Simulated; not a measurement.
All numbers below come from an electronic-structure code, DFT PBE, scalar-relativistic, plane waves, PAW, and for the lanthanide a 4f-in-core norm-conserving potential. Settings: cutoff 690 eV, Γ-centred meshes spaced at most about 0.3 Å⁻¹, and about 0.25 Å⁻¹ or finer for metals (2π included), Gaussian smearing. No spin polarisation in the final relaxations.

Temperature and zero-point effects are left out.

Compare these two cells of SmO, each relaxed at this level.

A.

```cif
data_structure
_symmetry_space_group_name_H-M 'P-6m2'
_symmetry_Int_Tables_number 187
_cell_length_a 3.3643
_cell_length_b 3.3643
_cell_length_c 3.1775
_cell_angle_alpha 90.000
_cell_angle_beta 90.000
_cell_angle_gamma 120.000
_cell_volume 31.15
loop_
_atom_site_label
_atom_site_type_symbol
_atom_site_symmetry_multiplicity
_atom_site_Wyckoff_symbol
_atom_site_fract_x
_atom_site_fract_y
_atom_site_fract_z
_atom_site_occupancy
Sm1 Sm 1 a 0.00000 0.00000 0.00000 1
O1 O 1 f 0.66667 0.33333 0.50000 1
```

B.

```cif
data_structure
_symmetry_space_group_name_H-M 'Fm-3m'
_symmetry_Int_Tables_number 225
_cell_length_a 4.9508
_cell_length_b 4.9508
_cell_length_c 4.9508
_cell_angle_alpha 90.000
_cell_angle_beta 90.000
_cell_angle_gamma 90.000
_cell_volume 121.35
loop_
_atom_site_label
_atom_site_type_symbol
_atom_site_symmetry_multiplicity
_atom_site_Wyckoff_symbol
_atom_site_fract_x
_atom_site_fract_y
_atom_site_fract_z
_atom_site_occupancy
Sm1 Sm 4 b 0.50000 0.00000 0.00000 1
O1 O 4 a 0.00000 0.00000 0.00000 1
```

Question: Which is lower in energy, and by how much?

Answer: B is lower, by 262 meV/atom. A has the tungsten carbide type, space group P-6m2 (No. 187), 15.6 Å³/atom and no gap on its mesh; B has the rock salt type, space group Fm-3m (No. 225), 15.2 Å³/atom and no gap. Counting O atoms around Sm (those within 1.25 times the shortest such distance or 1.15 times the sum of covalent radii, 1.27 where that leaves under three), A and B both have Sm 6. Both come from invented guesses. The part of the Crystallography Open Database at hand lists SmO in space group No. 225; sharing a group (Fm-3m) doesn't make a cell the listed structure.

In P-6m2, Fm-3m an odd number of valence electrons (the lanthanide is held trivalent, its 4f shell in the core) allows no gap without spin; another valence of the lanthanide, a larger cell or a magnetic state could open one. A magnetic state wasn't ruled out in cells without spin, among them P-6m2. Cells relaxed within their symmetry can be saddle points.

The lanthanide is trivalent by construction, without f bands, f moments or other valences.

Of two of the runs behind this (PBE cell relaxation; inputs of 2 atoms), the shorter took 88 s of wall time and the longer 5.3 min, on one thread of AMD EPYC (Zen 3). Launch command: `dft run input.yaml --threads 1 --pin off --max-ram 2560MiB --backend cpu --events-out ev --progress --plain --runs-dir out`. The hosts were shared, so the times are rough. The program was a development build.
